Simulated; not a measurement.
## Structures of Zr3C: which is lowest?

Plane-wave DFT with scalar-relativistic PAW potentials, cutoff 420 eV, Γ-centred meshes chosen by cell and gap, Gaussian smearing with energies taken to zero width. Every cell was relaxed (cell and atoms) in a run of its own, within the symmetry of its start. Functional: PBE.

Relaxed structures (starts from databases or built by putting these elements on another compound's sites):
A. Fm-3m, 4 atoms in the computed cell, a = 6.543 Å; sites (symmetry × multiplicity) Zr -43m × 8 + m-3m × 4, C m-3m × 4; start: built
B. Pm-3m, 4 atoms in the computed cell, a = 4.095 Å; sites (symmetry × multiplicity) Zr 4/mm.m × 3, C m-3m × 1; start: built
C. P6_3/mmc, 8 atoms in the computed cell, a = 4.676 Å, c = 7.308 Å; sites (symmetry × multiplicity) Zr -6m2 × 2 + 3m. × 4, C -6m2 × 2; start: built

Task: Rank them by energy. Could pressure change the order?

Result:
| structure | group | E − E(lowest) (meV/atom) | V (Å³/atom) | gap on mesh (eV) |
| --- | --- | --- | --- | --- |
| C | P6_3/mmc | 0.0 | 17.30 | 0.00 |
| B | Pm-3m | 282 | 17.16 | 0.00 |
| A | Fm-3m | 587 | 17.51 | 0.00 |

C is lowest, 282 meV/atom under B. The two lowest differ in volume by under 3 %, too little for a first-order estimate of what pressure does to that pair (other pairs aren't weighed here); with rigid cells even 3 % in favour of the higher one would need about 87 GPa. Other structures may lie lower than all of these, and vibrations aren't counted.

Cost: 3 timed runs behind this (PBE cell relaxation; inputs of 4 to 8 atoms) took 19 s to 3.5 min of wall time each, on one thread of Arm Neoverse V1. Launch command: `dft run input.yaml --threads 1 --pin off --max-ram 2560MiB --backend cpu --events-out ev --progress --plain --runs-dir out`. The hosts were shared with other jobs. The program was a development build.
